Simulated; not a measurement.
CuRh5: competing structures

The calculation used DFT PBE, scalar-relativistic, plane waves, PAW. All cells share a 420 eV cutoff and Γ-centred k meshes spaced at most about 0.3 Å⁻¹ (about 0.25 or finer for metals, 2π included). No spin polarisation.

Energies over the elements count from the elements' standard structures at the same level, with no fitted energy shifts.

All energies are static (0 K, no zero-point motion). The comparison covers the computed candidates alone. The k mesh leaves some 4 meV/atom of noise in the energy of each metallic cell.

Invented guesses were relaxed alike, and ends that match in structure were merged. ΔE counts from the first row. Coordination counts all near atoms (those within 1.25 times the shortest distance at each site). The ends were matched against large subsets of the Crystallography Open Database and the Materials Project, so a missing match doesn't prove that a structure is unreported.

```tsv
#	reached from	type and space group	atoms	Å³/atom	coordination	ΔE (meV/atom)	gap on mesh (eV)	in databases
1	a cell proposed by chemical analogy	P-3m1 (No. 164)	12	13.8	Cu 12, Rh 12	0	0.00	no match
2	a cell proposed by chemical analogy	P-3m1 (No. 164)	6	13.8	Cu 12, Rh 12	9	0.00	no match
3	a cell proposed by chemical analogy	P4/mmm (No. 123)	6	13.8	Cu 12, Rh 12	21	0.00	no match
4	a cell proposed by chemical analogy	C2/m (No. 12)	6	13.8	Cu 12, Rh 12	37	0.00	no match
5	MgHg5 type (P-6m2)	P-6m2 (No. 187)	6	13.8	Cu 12, Rh 12	43	0.00	no match
6	a cell proposed by chemical analogy	P-62m (No. 189)	6	13.8	Cu 12, Rh 12	71	0.00	no match
```

The lowest: Space group P-3m1 (No. 164), trigonal, a = 2.700 Å, c = 26.179 Å. Around Cu lie 3 Cu at 2.54 Å, 3 Rh at 2.65 Å and 6 Cu at 2.70 Å; Rh on its first site is surrounded by 3 Cu at 2.65 Å and 9 Rh at 2.70 Å; around Rh on its second site lie 12 Rh at 2.70 Å; around Rh on its third site lie 12 Rh at 2.70–2.71 Å; Rh on its fourth site has 12 Rh at 2.70–2.71 Å; 1 more site not described. Its energy over the elements is +0.01 eV/atom. The formation energy is too near zero to say whether this cell lies below the elements. An observed structure of this formula, if there is one, may be missing.

```
Cu Rh
1.0
     2.70025    0.00000    0.00000
    -1.35013    2.33849    0.00000
     0.00000    0.00000   26.17905
Cu Rh
2 10
Direct
  0.33333 0.66667 0.03829
  0.66667 0.33333 0.96171
  0.00000 0.00000 0.12008
  0.66667 0.33333 0.20406
  0.00000 0.00000 0.87992
  0.33333 0.66667 0.79594
  0.00000 0.00000 0.37307
  0.66667 0.33333 0.45770
  0.33333 0.66667 0.28848
  0.66667 0.33333 0.71152
  0.00000 0.00000 0.62693
  0.33333 0.66667 0.54230
```

The second: Space group P-3m1 (No. 164), trigonal, a = 2.701 Å, c = 13.095 Å. Cu has 6 Rh at 2.65 Å and 6 Cu at 2.70 Å; Rh on a site of symmetry 3m is surrounded by 3 Cu at 2.65 Å and 9 Rh at 2.69–2.70 Å; Rh on a second site of symmetry 3m is surrounded by 12 Rh at 2.69–2.71 Å; Rh on a site of symmetry -3m is surrounded by 12 Rh at 2.70–2.71 Å. Counting all near atoms, the first and the second both have Cu 12, Rh 12. Cells relaxed within their symmetry can be saddle points.

```yaml
crystal:
  lattice:
    - [2.70082, 0.00000, 0.00000]
    - [-1.35041, 2.33898, 0.00000]
    - [0.00000, 0.00000, 13.09458]
  atoms:
    - { symbol: Cu, position: [0.00000, 0.00000, 0.00000] }
    - { symbol: Rh, position: [0.66667, 0.33333, 0.83666] }
    - { symbol: Rh, position: [0.33333, 0.66667, 0.66895] }
    - { symbol: Rh, position: [0.33333, 0.66667, 0.16334] }
    - { symbol: Rh, position: [0.66667, 0.33333, 0.33105] }
    - { symbol: Rh, position: [0.00000, 0.00000, 0.50000] }
```

Some structure types and database cells were kept out of the candidates from the start, so a known form may be missing.
